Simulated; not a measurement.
Method: DFT PBE, scalar-relativistic, plane waves, PAW. Settings: cutoff 420 eV, Γ-centred meshes spaced at most about 0.3 Å⁻¹, and about 0.25 Å⁻¹ or finer for metals (2π included), Gaussian smearing. No spin polarisation in the final relaxations.

All energies are static (0 K, no zero-point motion).

Two forms of BaPb₃ were relaxed alike.

A.

```xyz
4
Lattice="3.8885 0.0000 0.0000 -1.9442 3.3675 0.0000 0.0000 0.0000 11.0654" Properties=species:S:1:pos:R:3 pbc="T T T"
Ba    0.0000    0.0000    5.5327
Pb    0.0000    2.2450    8.4716
Pb    0.0000    0.0000    0.0000
Pb    0.0000    2.2450    2.5938
```

B.

```xyz
4
Lattice="3.4211 0.0000 0.0000 0.0000 3.4211 0.0000 0.0000 0.0000 13.2574" Properties=species:S:1:pos:R:3 pbc="T T T"
Ba    0.0000    0.0000    0.0000
Pb    0.0000    0.0000    3.4539
Pb    0.0000    0.0000    6.6287
Pb    0.0000    0.0000    9.8036
```

**Question.** Which form is favoured at zero pressure, and by what margin per atom?

**Answer.** A is lower, by 0.31 eV/atom. A has space group P-6m2 (No. 187), 36.2 Å³/atom and no gap on its mesh; B has space group P4/mmm (No. 123), 38.8 Å³/atom and no gap. Counting all near atoms (those within 1.25 times the shortest distance at each site; a plus sign parts nearer from farther groups; a slash parts the counts of unlike sites), A has Ba 12, Pb 12/6+6 and B has Ba 6, Pb 6. The denser one is the lower, and pressure would at first widen the difference. In A, Ba is surrounded by 6 Pb at 3.70 Å and 6 Ba at 3.89 Å; Pb on a site of symmetry 3m is surrounded by 3 Pb at 3.43 Å, 3 Ba at 3.70 Å and 6 Pb at 3.89 Å; Pb on a site of symmetry -6m2 has 6 Pb at 3.43 Å and 6 Pb at 3.89 Å. In B, around Ba lie 4 Ba at 3.42 Å and 2 Pb at 3.45 Å; Pb on a site of symmetry 4mm has 1 Pb at 3.17 Å, 4 Pb at 3.42 Å and 1 Ba at 3.45 Å; Pb on a site of symmetry 4/mmm is surrounded by 2 Pb at 3.17 Å and 4 Pb at 3.42 Å. Both come from invented guesses. A third cell relaxed alike, in P6/mmm, lies 230 meV/atom below the lower of the two.

These runs have no spin–orbit coupling, which can matter for Pb. Cells relaxed within their symmetry can be saddle points.

Cost: 3 of the runs behind this (PBE cell relaxation; inputs of 4 atoms) took 42 s to 2.5 min of wall time each, on one thread of Intel Xeon Platinum 8488C (Sapphire Rapids). Launch command: `dft run input.yaml --threads 1 --pin off --max-ram 2560MiB --backend cpu --events-out ev --progress --plain --runs-dir out`. The hosts were shared with other jobs. The program was a development build.
